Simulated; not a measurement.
**Structures of RbSiAu: which is lowest?**

Plane-wave DFT with scalar-relativistic PAW potentials, cutoff 420 eV, Γ-centred meshes chosen by cell and gap, Gaussian smearing with energies taken to zero width. Every cell was relaxed (cell and atoms) in a run of its own, within the symmetry of its start. Functional: PBE.

Relaxed structures (starts from databases or built by putting these elements on another compound's sites):
A. P4/nmm, 6 atoms in the computed cell, a = 4.643 Å, c = 8.106 Å; sites (symmetry × multiplicity) Rb 4mm × 2, Si 4mm × 2, Au -4m2 × 2; start: built
B. P4/nmm, 6 atoms in the computed cell, a = 4.232 Å, c = 8.187 Å; sites (symmetry × multiplicity) Rb -4m2 × 2, Si 4mm × 2, Au 4mm × 2; start: built

Rank them by energy. Could pressure change the order?

```tsv
structure	group	E − E(lowest) (meV/atom)	V (Å³/atom)	gap on mesh (eV)
A	P4/nmm	0.0	29.12	0.00
B	P4/nmm	553	24.44	0.00
```

A is lowest, 553 meV/atom under B. B is denser by 4.69 Å³/atom, so pressure favours it: ΔE/ΔV, with ΔE in eV and 1 eV/Å³ = 160.2 GPa, gives about 19 GPa for equal enthalpy if both cells were rigid; at such pressures compression changes ΔV much, so this is a scale only. Other structures may lie lower than all of these, and vibrations aren't counted.

Spin-orbit coupling is left out, which matters for the bands of heavy elements.

Of two timed runs behind this (PBE cell relaxation; inputs of 6 atoms), the shorter needed 2.8 min of wall time and the longer 3.3 min, on one thread of Arm Neoverse V1 or Intel Xeon Platinum 8259CL (Skylake/Cascade Lake). Launch command: `dft run input.yaml --threads 1 --pin off --max-ram 2560MiB --backend cpu --events-out ev --progress --plain --runs-dir out`. The hosts were shared, so the times are rough. The program was a development build.
